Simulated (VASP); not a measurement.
# SnTe (Fm-3m) in VASP: single point with PBE

Aim: the single point of SnTe with PBE.

All numbers are computed with VASP 6.6.1; they aren't measurements. Logs are shortened: lines on timing, memory, paths and dates and some standing lists are left out, and cuts for length are marked.

**Measured values to compare with.**

From a printed reference work, textbook, for a bulk crystal of SnTe at 300 K: band gap 0.18 eV (direct).

The runs below are set against these values where they give the same quantity.

### 1 The cell of the first run

The structure is cubic, space group Fm-3m (No. 225). Conventional cell: a = 6.415 Å, b = 6.415 Å, c = 6.415 Å, α = 90.00°, β = 90.00°, γ = 90.00°. Sn (site symmetry m-3m) has 6 Te at 3.21 Å within 4.2 Å. Within 4.2 Å of Te (site symmetry m-3m) lie 6 Sn at 3.21 Å.

### 2 Single point, PBE

INCAR

```
ALGO = Normal ; EDIFF = 1E-6
ENCUT = 500 ; GGA = PE
GGA_COMPAT = F ; ISIF = 2
ISMEAR = 0 ; LASPH = T
LCHARG = F ; LREAL = F
LWAVE = F ; NBANDS = 17
NELM = 120 ; PREC = Accurate
SIGMA = 0.01
```

KPOINTS

```
k-points
0
Gamma
  6 6 6
```

POSCAR

```
SnTe
1.0
   -0.0000000061      3.2073989126      3.2073989004
    3.2073988822      0.0000000122      3.2073988822
    3.2073989004      3.2073989126     -0.0000000061
Sn Te
1 1
Direct
    0.0000000000      0.0000000000      0.0000000000
    0.5000000000      0.5000000000      0.5000000000
```

Potentials or basis: VASP PAW PBE potentials, release 64 (Sn_d, Te).

Command:

```console
$ cat potpaw_PBE.64/Sn_d/POTCAR potpaw_PBE.64/Te/POTCAR > POTCAR
$ mpirun -np 1 vasp_std > vasp.out
```

OUTCAR:

```text
EDIFF = 1E-6
   ENCUT = 500
   GGA = PE
   ISIF = 2
   ISMEAR = 0
   LASPH = T
   LREAL = F
   NELM = 120
   PREC = Accurate

 ion  position               nearest neighbor table
   1  0.000  0.000  0.000-   2 3.21   2 3.21   2 3.21   2 3.21   2 3.21   2 3.21
   2  0.500  0.500  0.500-   1 3.21   1 3.21   1 3.21   1 3.21   1 3.21   1 3.21

  LATTYP: Found a face centered cubic cell.
 ALAT       =     6.4147977644

  Lattice vectors:

 A1 = (  -0.0000000061,   3.2073989126,   3.2073989004)
 A2 = (   3.2073988822,   0.0000000122,   3.2073988822)
 A3 = (   3.2073989004,   3.2073989126,  -0.0000000061)

Analysis of symmetry for initial positions (statically):
=====================================================================
 Subroutine PRICEL returns:
 Original cell was already a primitive cell.

 Routine SETGRP: Setting up the symmetry group for a
 face centered cubic supercell.

 Subroutine GETGRP returns: Found 48 space group operations
 (whereof 48 operations were pure point group operations)
 out of a pool of 48 trial point group operations.

The static configuration has the point symmetry O_h .

Analysis of symmetry for dynamics (positions and initial velocities):
=====================================================================
 Subroutine PRICEL returns:
 Original cell was already a primitive cell.

 Routine SETGRP: Setting up the symmetry group for a
 face centered cubic supercell.

 Subroutine GETGRP returns: Found 48 space group operations
 (whereof 48 operations were pure point group operations)
 out of a pool of 48 trial point group operations.

The dynamic configuration has the point symmetry O_h .

 Subroutine INISYM returns: Found 48 space group operations
 (whereof 48 operations are pure point group operations),
 and found     1 'primitive' translations

----------------------------------------------------------------------------------------

                                     Primitive cell

  volume of cell :      65.9916

  direct lattice vectors                    reciprocal lattice vectors
    -0.000000006  3.207398913  3.207398900    -0.155889559  0.155889559  0.155889558
     3.207398882  0.000000012  3.207398882     0.155889560 -0.155889559  0.155889560
     3.207398900  3.207398913 -0.000000006     0.155889558  0.155889559 -0.155889559

  length of vectors
     4.535947034  4.535946999  4.535947034     0.270008636  0.270008638  0.270008636

  position of ions in fractional coordinates (direct lattice)
     0.000000000  0.000000000  0.000000000
     0.500000000  0.500000000  0.500000000

  ion indices of the primitive-cell ions
   primitive index   ion index
                 1           1
                 2           2

----------------------------------------------------------------------------------------

 KPOINTS: k-points

Automatic generation of k-mesh.
 Grid dimensions read from file:
 generate k-points for:    6    6    6

 Generating k-lattice:

  Cartesian coordinates                     Fractional coordinates (reciprocal lattice)
    -0.025981593  0.025981593  0.025981593     0.166666667  0.000000000  0.000000000
     0.025981593 -0.025981593  0.025981593     0.000000000  0.166666667  0.000000000
     0.025981593  0.025981593 -0.025981593     0.000000000  0.000000000  0.166666667

  Length of vectors
     0.045001439  0.045001440  0.045001439

  Shift w.r.t. Gamma in fractional coordinates (k-lattice)
     0.000000000  0.000000000  0.000000000

 Subroutine IBZKPT returns following result:
 ===========================================

 Found     16 irreducible k-points:

 Following reciprocal coordinates:
            Coordinates               Weight
  0.000000  0.000000  0.000000      1.000000
  0.166667  0.000000  0.000000      8.000000
  0.333333  0.000000 -0.000000      8.000000
  0.500000  0.000000  0.000000      4.000000
  0.166667  0.166667  0.000000      6.000000
  0.333333  0.166667  0.000000     24.000000
[... 8 lines left out ...]
 -0.333333  0.333333  0.166667     24.000000
 -0.333333  0.500000  0.166667     12.000000
   k-points           NKPTS =     16   k-points in BZ     NKDIM =     16   number of bands    NBANDS=     17
   number of dos      NEDOS =    301   number of ions     NIONS =      2
   total plane-waves  NPLWV =  46656
   dimension x,y,z NGX =    36 NGY =   36 NGZ =   36
   dimension x,y,z NGXF=    72 NGYF=   72 NGZF=   72
   ions per type =               1   1
   NGX,Y,Z   is equivalent  to a cutoff of  13.19, 13.19, 13.19 a.u.
   NGXF,Y,Z  is equivalent  to a cutoff of  26.39, 26.39, 26.39 a.u.
 SYSTEM =  unknown system
   PREC   = accura    normal or accurate (medium, high low for compatibility)
   ISTART =      0    job   : 0-new  1-cont  2-samecut
   ICHARG =      2    charge: 1-file 2-atom 10-const
   ISPIN  =      1    spin polarized calculation?
   LNONCOLLINEAR =      F non collinear calculations
   LSORBIT =      F    spin-orbit coupling
   LASPH  =      T    aspherical Exc in radial PAW
   ENCUT  =  500.0 eV  36.75 Ry    6.06 a.u.   8.27  8.27  8.27*2*pi/ulx,y,z
   NELM   =    120;   NELMIN=  2; NELMDL= -5     # of ELM steps
   EDIFF  = 0.1E-05   stopping-criterion for ELM
   LREAL  =      F    real-space projection
   EDIFFG = 0.1E-04   stopping-criterion for IOM
   NSW    =      0    number of steps for IOM
   IBRION =     -1    ionic relax: 0-MD 1-quasi-New 2-CG
   NFREE  =      0    steps in history (QN), initial steepest desc. (CG)
   ISIF   =      2    stress and relaxation
   ISYM   =      2    0-nonsym 1-usesym 2-fastsym
   POTIM  = 0.5000    time-step for ionic-motion
   TEBEG  =    0.0;   TEEND  =   0.0 temperature during run
   PSTRESS=    0.0 pullay stress
   NELECT =      20.0000    total number of electrons
   NUPDOWN=      -1.0000    fix difference up-down
   EMIN   =  10.00;   EMAX   =-10.00  energy-range for DOS
   EFERMI =   0.00;   METHOD = LEGACY
   ISMEAR =     0;   SIGMA  =   0.01  broadening in eV -4-tet -1-fermi 0-gaus
   EFERMI_NEDOS =   21; number of points for ismear=-14 and -15
   IALGO  =     38    algorithm
   IMIX   =      4    mixing-type and parameters
     AMIX     =   0.40;   BMIX     =  1.00
     AMIX_MAG =   1.60;   BMIX_MAG =  1.00
  volume/ion in A,a.u.               =      33.00       222.67
  Fermi-wavevector in a.u.,A,eV,Ry     =   1.099652  2.078041 16.452628  1.209234
  Thomas-Fermi vector in A             =   2.236050
   LORBIT       =      0    0 simple, 1 ext, 2 COOP (PROOUT), +10 PAW based schemes
   GGA     = PE    functional components
   LHFCALC =     F    Hartree Fock is set to
   AEXX    =    0.0000 exact exchange contribution
   IVDW    =     0    specifies the selected vdW correction
   LEPSILON=     F    determine dielectric tensor
   LRPA    =     F    only Hartree local field effects (RPA)
 non-spin polarized calculation
 Gauss-broadening in eV      SIGMA  =   0.01
  energy-cutoff  :      500.00
  volume of cell :       65.99
 maximum number of plane-waves:      1694
 NGX is ok and might be reduce to    36

 number of electron      20.0000005 magnetization

 Free energy of the ion-electron system (eV)
  ---------------------------------------------------
  ext. energy  EPLUGINS =         0.00000000
  ---------------------------------------------------
  free energy    TOTEN  =        -7.56445052 eV

  energy without entropy =       -7.56445045  energy(sigma->0) =       -7.56445048

 E-fermi :   6.3217     XC(G=0):  -9.2571

 val. band max:        6.2934044859   @ k =   0.5000   0.0000   0.0000
 cond. band min:       6.3500282872   @ k =   0.5000   0.0000   0.0000
 fundamental gap:      0.0566238013
 Fermi energy:         6.3217163406

 k-point     1 :       0.0000    0.0000    0.0000
  band No.  band energies     occupation
      1     -15.5859      2.00000
      2     -15.5859      2.00000
      3     -15.5829      2.00000
      4     -15.5829      2.00000
      5     -15.5829      2.00000
      6      -6.1124      2.00000
[... 9 lines left out ...]
     16      11.1514      0.00000
     17      13.1267      0.00000

 k-point     2 :       0.1667    0.0000    0.0000
  band No.  band energies     occupation
      1     -15.5868      2.00000
      2     -15.5868      2.00000
      3     -15.5825      2.00000
      4     -15.5816      2.00000
      5     -15.5816      2.00000
      6      -5.8999      2.00000
[... 9 lines left out ...]
     16      11.6847      0.00000
     17      14.5917      0.00000

 k-point     3 :       0.3333    0.0000   -0.0000
  band No.  band energies     occupation
      1     -15.5888      2.00000
      2     -15.5888      2.00000
      3     -15.5818      2.00000
      4     -15.5787      2.00000
      5     -15.5787      2.00000
      6      -5.3545      2.00000
[... 9 lines left out ...]
     16      13.1478      0.00000
     17      16.6728      0.00000

 k-point     4 :       0.5000    0.0000    0.0000
  band No.  band energies     occupation
      1     -15.5899      2.00000
      2     -15.5899      2.00000
      3     -15.5815      2.00000
      4     -15.5772      2.00000
      5     -15.5772      2.00000
      6      -4.9618      2.00000
[... 9 lines left out ...]
     16      15.0951      0.00000
     17      15.0951      0.00000

 k-point     5 :       0.1667    0.1667    0.0000
  band No.  band energies     occupation
      1     -15.5887      2.00000
      2     -15.5850      2.00000
      3     -15.5836      2.00000
      4     -15.5808      2.00000
      5     -15.5808      2.00000
      6      -5.8311      2.00000
[... 9 lines left out ...]
     16      12.5044      0.00000
     17      13.4374      0.00000

 k-point     6 :       0.3333    0.1667    0.0000
  band No.  band energies     occupation
      1     -15.5912      2.00000
      2     -15.5857      2.00000
      3     -15.5832      2.00000
      4     -15.5789      2.00000
      5     -15.5781      2.00000
      6      -5.3989      2.00000
[... 9 lines left out ...]
     16      13.9541      0.00000
     17      15.2103      0.00000

 k-point     7 :       0.5000    0.1667   -0.0000
  band No.  band energies     occupation
      1     -15.5918      2.00000
      2     -15.5878      2.00000
      3     -15.5813      2.00000
      4     -15.5781      2.00000
      5     -15.5767      2.00000
      6      -4.9106      2.00000
[... 9 lines left out ...]
     16      15.1903      0.00000
     17      15.6238      0.00000

 k-point     8 :      -0.3333    0.1667    0.0000
  band No.  band energies     occupation
      1     -15.5900      2.00000
      2     -15.5889      2.00000
      3     -15.5808      2.00000
      4     -15.5781      2.00000
      5     -15.5781      2.00000
      6      -5.0386      2.00000
[... 9 lines left out ...]
     16      14.3436      0.00000
     17      15.9731      0.00000

 k-point     9 :      -0.1667    0.1667    0.0000
  band No.  band energies     occupation
      1     -15.5884      2.00000
      2     -15.5875      2.00000
      3     -15.5821      2.00000
      4     -15.5807      2.00000
      5     -15.5792      2.00000
      6      -5.5739      2.00000
[... 9 lines left out ...]
     16      13.7037      0.00000
     17      14.0320      0.00000

 k-point    10 :       0.3333    0.3333   -0.0000
  band No.  band energies     occupation
      1     -15.5952      2.00000
      2     -15.5851      2.00000
      3     -15.5831      2.00000
      4     -15.5765      2.00000
      5     -15.5765      2.00000
      6      -5.1434      2.00000
[... 9 lines left out ...]
     16      15.0809      0.00000
     17      15.4652      0.00000

 k-point    11 :       0.5000    0.3333   -0.0000
  band No.  band energies     occupation
      1     -15.5963      2.00000
      2     -15.5842      2.00000
      3     -15.5839      2.00000
      4     -15.5759      2.00000
      5     -15.5753      2.00000
      6      -4.7843      2.00000
[... 9 lines left out ...]
     16      15.7662      0.00000
     17      16.2383      0.00000

 k-point    12 :      -0.3333    0.3333   -0.0000
  band No.  band energies     occupation
      1     -15.5936      2.00000
      2     -15.5865      2.00000
      3     -15.5810      2.00000
      4     -15.5778      2.00000
      5     -15.5764      2.00000
      6      -4.7195      2.00000
[... 9 lines left out ...]
     16      13.9751      0.00000
     17      16.0788      0.00000

 k-point    13 :       0.5000    0.5000   -0.0000
  band No.  band energies     occupation
      1     -15.5987      2.00000
      2     -15.5858      2.00000
      3     -15.5822      2.00000
      4     -15.5743      2.00000
      5     -15.5743      2.00000
      6      -4.7074      2.00000
[... 9 lines left out ...]
     16      16.7208      0.00000
     17      16.9799      0.00000

 k-point    14 :       0.5000    0.3333    0.1667
  band No.  band energies     occupation
      1     -15.5931      2.00000
      2     -15.5860      2.00000
      3     -15.5826      2.00000
      4     -15.5777      2.00000
      5     -15.5767      2.00000
      6      -4.9813      2.00000
[... 9 lines left out ...]
     16      14.6335      0.00000
     17      15.1946      0.00000

 k-point    15 :      -0.3333    0.3333    0.1667
  band No.  band energies     occupation
      1     -15.5934      2.00000
      2     -15.5867      2.00000
      3     -15.5802      2.00000
      4     -15.5795      2.00000
      5     -15.5755      2.00000
      6      -4.7192      2.00000
[... 9 lines left out ...]
     16      16.0783      0.00000
     17      16.1733      0.00000

 k-point    16 :      -0.3333    0.5000    0.1667
  band No.  band energies     occupation
      1     -15.5959      2.00000
      2     -15.5847      2.00000
      3     -15.5830      2.00000
      4     -15.5773      2.00000
      5     -15.5743      2.00000
      6      -4.6492      2.00000
[... 9 lines left out ...]
     16      16.1553      0.00000
     17      17.3470      0.00000

------------------------ aborting loop because EDIFF is reached ----------------------------------------

  FORCE on cell =-STRESS in cart. coord.  units (eV):
  Direction    XX          YY          ZZ          XY          YZ          ZX
  --------------------------------------------------------------------------------------
  -------------------------------------------------------------------------------------
  Total       -0.0240868     -0.0240868     -0.0240868     -0.0000000     -0.0000000      0.0000000
  in kB       -0.5847903     -0.5847903     -0.5847903     -0.0000000     -0.0000000      0.0000000
  external PRESSURE =      -0.5847903 kB  Pullay stress =       0.0000000 kB

 VOLUME and BASIS-vectors are now :
 -----------------------------------------------------------------------------
  energy-cutoff  :      500.00
  volume of cell :       65.99
      direct lattice vectors                 reciprocal lattice vectors
    -0.000000006  3.207398913  3.207398900    -0.155889559  0.155889559  0.155889558
     3.207398882  0.000000012  3.207398882     0.155889560 -0.155889559  0.155889560
     3.207398900  3.207398913 -0.000000006     0.155889558  0.155889559 -0.155889559

 POSITION                                       TOTAL-FORCE (eV/Angst)
 -----------------------------------------------------------------------------------
      0.00000      0.00000      0.00000         0.000000      0.000000      0.000000
      3.20740      3.20740      3.20740        -0.000000     -0.000000     -0.000000
 -----------------------------------------------------------------------------------
    total drift:                               -0.000000      0.000000      0.000000

  FREE ENERGIE OF THE ION-ELECTRON SYSTEM (eV)
  ---------------------------------------------------
  free  energy   TOTEN  =        -7.5644505169 eV

  energy  without entropy=       -7.5644504478  energy(sigma->0) =       -7.56445048
```

It took 22 s on 1 thread of Intel Xeon 8481C, shared host; peak memory 0.2 GiB.

Results:

| Property | Result |
| --- | --- |
| Free energy | -7.5645 eV |
| Pressure | -0.1 GPa |
| Band gap on the k mesh | 0.06 eV |

Caveat: semilocal functionals underestimate gaps, and a narrow one can read as zero; spin-orbit coupling is left out, which moves the levels of the heavy elements.

### 3 Against experiment

Step 2. Measured gap of SnTe: 0.18 eV (direct; 300 K; a printed reference work, textbook). This calculation gives 0.06 eV (-0.12 eV). Spin-orbit coupling on Sn, Te is left out. The value is that of PBE on a finite k mesh, which can miss the band edges, without temperature or zero-point motion. Semilocal functionals fall short of measured gaps as a rule.
